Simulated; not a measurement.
The calculation used DFT PBE, scalar-relativistic, plane waves, PAW. All cells share a 420 eV cutoff and Γ-centred k meshes spaced about 0.3 Å⁻¹ or finer (0.25 for metals, 2π included). No spin polarisation.

A search for Ca2GeN2 relaxed 37 candidates briefly (structure types from databases with the species swapped and random cells on Wyckoff sites, of up to 10 atoms) and refined the best few, then tested the leader with random kicks.

The zero of energy is the elements' standard structures at the same level (N₂ as a molecule); no fitted shifts are applied.

Question: What did the search find?

Answer: Space group C2/m (No. 12), monoclinic, a = 10.222 Å, b = 10.207 Å, c = 6.666 Å, β = 113.1°. Ca on a site of symmetry m is surrounded by 1 N at 2.29 Å, 4 N at 2.60–2.71 Å and 4 Ge at 2.87–2.93 Å; Ca on a site of symmetry 1 has 5 N at 2.44–2.59 Å, 4 Ge at 3.22–3.29 Å and 1 Ca at 3.30 Å; Ca on a second site of symmetry m is surrounded by 5 N at 2.43–2.52 Å; around Ge on a site of symmetry m lie 2 N at 1.87–1.88 Å, 2 Ge at 2.77 Å, 2 Ca at 2.87–2.93 Å and 4 Ca at 3.22–3.29 Å; N on a site of symmetry m has 1 Ge at 1.87 Å, 1 Ca at 2.29 Å and 4 Ca at 2.52–2.71 Å; 3 more sites not described. It came from a cell built on the sites of a database cell of Sr2ZnN2 (I4/mmm), after a further fall when its atoms were moved at random. Its energy over the elements is −0.69 eV/atom, and it has no gap on the mesh. Its phonons weren't computed. A second, independent search ended 60 meV/atom higher, in Fmm2 (No. 42).

```cif
data_structure
_symmetry_space_group_name_H-M 'P 1'
_symmetry_Int_Tables_number 1
_cell_length_a 7.2227
_cell_length_b 7.2227
_cell_length_c 6.6664
_cell_angle_alpha 106.087
_cell_angle_beta 106.087
_cell_angle_gamma 89.919
_cell_volume 319.99
loop_
_atom_site_label
_atom_site_type_symbol
_atom_site_fract_x
_atom_site_fract_y
_atom_site_fract_z
_atom_site_occupancy
Ca1 Ca 0.59063 0.59063 0.34995 1
Ca2 Ca 0.07578 0.58023 0.31446 1
Ca3 Ca 0.58023 0.07578 0.31446 1
Ca4 Ca 0.07340 0.07340 0.31007 1
Ca5 Ca 0.92422 0.41977 0.68554 1
Ca6 Ca 0.40937 0.40937 0.65005 1
Ca7 Ca 0.92660 0.92660 0.68993 1
Ca8 Ca 0.41977 0.92422 0.68554 1
Ge1 Ge 0.69232 0.69232 0.00485 1
Ge2 Ge 0.30744 0.69256 0.00000 1
Ge3 Ge 0.69256 0.30744 0.00000 1
Ge4 Ge 0.30768 0.30768 0.99515 1
N1 N 0.68955 0.68955 0.72274 1
N2 N 0.17271 0.68506 0.71143 1
N3 N 0.68506 0.17271 0.71143 1
N4 N 0.17162 0.17162 0.70606 1
N5 N 0.82729 0.31494 0.28857 1
N6 N 0.31045 0.31045 0.27726 1
N7 N 0.82838 0.82838 0.29394 1
N8 N 0.31494 0.82729 0.28857 1
```

The search never met the form on record, so its leader may well not be the known structure. It is the lowest that this search found, not a proven ground state; larger cells weren't tried, and a mixture of other phases may lie lower. The part of the Crystallography Open Database at hand lists Ca2GeN2 in space group No. 135, which no cell shown has. The runs of the search kept here took about 180 CPU minutes on AMD EPYC 9R45 (Zen 5), a shared host. Some candidate types were left out of the draw beforehand, so a known form may be missing.
